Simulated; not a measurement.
**Sb started on a Ba site next to Ba started on a Zr site in cubic perovskite BaZrO3, 40 atoms, charge 0**

All numbers come from an electronic-structure code (PAW, plane waves, no spin–orbit coupling) at the single k point (¼, ¼, ¼) without its symmetry partners. The atoms were relaxed with PBEsol in a fixed cell; other functionals are single points on those atoms unless said otherwise. The valence top and gap of the host come from its small cell on a dense mesh, with the band extrema sought between the mesh points, lined up by the mean potential, PBEsol gap 3.17 eV, r²SCAN gap 3.78 eV.

Relaxed structure:

```
Ba Sb Zr O
1.0
     8.36196    0.00000    0.00000
     0.00000    8.36196    0.00000
     0.00000    0.00000    8.36196
Ba Sb Zr O
8 1 7 24
Direct
  0.97951 0.98003 0.97939
  0.98671 0.98870 0.51167
  0.98864 0.51181 0.98667
  0.98437 0.50343 0.49806
  0.51145 0.98751 0.98824
  0.49790 0.98515 0.50301
  0.50295 0.49811 0.98443
  0.21769 0.21869 0.21862
  0.44510 0.44631 0.44475
  0.24838 0.25048 0.74531
  0.25017 0.74593 0.24803
  0.25226 0.74092 0.74706
  0.74517 0.24872 0.25033
  0.74692 0.25237 0.74057
  0.74057 0.74760 0.25205
  0.74243 0.74277 0.74248
  0.33771 0.23249 0.96001
  0.24436 0.32436 0.50678
  0.23825 0.78131 0.00357
  0.28548 0.68228 0.50695
  0.71515 0.25753 0.99913
  0.79522 0.23386 0.50301
  0.76302 0.74217 0.00090
  0.75003 0.77225 0.50110
  0.95924 0.33955 0.23242
  0.00372 0.23872 0.78039
  0.99903 0.71570 0.25729
  0.00100 0.76281 0.74178
  0.50651 0.24482 0.32351
  0.50705 0.28411 0.68312
  0.50300 0.79592 0.23341
  0.50114 0.75066 0.77211
  0.23226 0.96000 0.33879
  0.25722 0.99923 0.71511
  0.32336 0.50719 0.24383
  0.23405 0.50339 0.79549
  0.78073 0.00409 0.23833
  0.74229 0.00104 0.76292
  0.68169 0.50759 0.28521
  0.77175 0.50138 0.75032
```

Chemical potentials μ are those of reference phases of the elements at zero temperature by the same functional (the usual solids, diamond for C, grey Sn, and the molecules H2, N2, O2, F2, Cl2, Br2 and S8).

```csv
functional,E(defect) − E(host) − Σ nμ + q·E_VBM (eV),monopole (eV),alignment (eV),formation energy at E_F = VBM (eV),moment (μB),"wall time, shared host"
PBEsol,11.35,0.00,0.00,11.35,1.0,3.1 min on 8 threads of Neoverse-V1 (relaxation)
```

(1) Estimate the formation energy and moment that r²SCAN gives on these atoms.

r²SCAN one-electron levels near the gap (the ten most localised at most), from the host's valence top:

```tsv
level (eV)	spin	filling	atoms sharing it	element of the atom with most weight
-0.28	up	1.00	13.2	spread
-0.25	down	1.00	13.4	spread
-0.18	up	1.00	19.5	spread
-0.16	up	1.00	16.2	spread
-0.16	down	1.00	19.4	spread
-0.15	up	1.00	13.8	spread
-0.11	down	1.00	16.6	spread
-0.05	down	1.00	16.1	spread
0.62	up	1.00	7.5	Sb
1.46	down	0.00	6.8	Sb
```

All elements are taken at their own reference at once; growth conditions shift these energies, within the limits that competing phases set.

The ideal cubic host may itself distort, and that gain is in these energies.

One k point and a cell of this size can leave errors of several tenths of an eV in such numbers.

## Answers

(1) 12.85 eV at E_F = VBM, moment 1.0 μB.
